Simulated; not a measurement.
All numbers below come from DFT PBE, scalar-relativistic, plane waves, PAW. Settings: cutoff 420 eV, Γ-centred meshes spaced at most about 0.3 Å⁻¹, and about 0.25 Å⁻¹ or finer for metals (2π included), Gaussian smearing. No spin polarisation.

All energies are static (0 K, no zero-point motion).

Question: Order these relaxed structures of CaB3 by energy, lowest first, with the energy over the lowest of them.
1.

```
CELL_PARAMETERS angstrom
4.89931 0.00000 0.00000
-2.44966 4.24293 0.00000
0.00000 0.00000 4.85062
ATOMIC_POSITIONS crystal
Ca 0.33333 0.66667 0.00000
Ca 0.66667 0.33333 0.00000
B 0.79632 0.20368 0.50000
B 0.79632 0.59263 0.50000
B 0.40737 0.20368 0.50000
B 0.20368 0.79632 0.50000
B 0.20368 0.40737 0.50000
B 0.59263 0.79632 0.50000
```

2.

```
CELL_PARAMETERS angstrom
-1.51626 2.89404 3.01108
1.51626 -2.89404 3.01108
1.51626 2.89404 -3.01108
ATOMIC_POSITIONS crystal
Ca 0.00000 0.00000 0.00000
B 0.63382 0.13382 0.50000
B 0.36618 0.86618 0.50000
B 0.50000 0.50000 0.00000
```

Answer: 2 (0 meV/atom), 1 (381 meV/atom). Forms: cell 2 Immm; cell 1 P6/mmm. Counting B atoms around Ca (those within 1.25 times the shortest such distance or 1.15 times the sum of covalent radii; a plus sign parts nearer from farther groups): cell 2 has Ca 4+10; cell 1 has Ca 6. Cell 2 holds B–B chains (shortest 1.61 Å); cell 1 holds B–B nets (shortest 1.73 Å). Both come from invented guesses. Even the lowest of the cells shown lies +0.17 eV/atom against the elements.

Cells relaxed within their symmetry can be saddle points. Some types were kept out of the candidates beforehand, so the set may lack a known form.
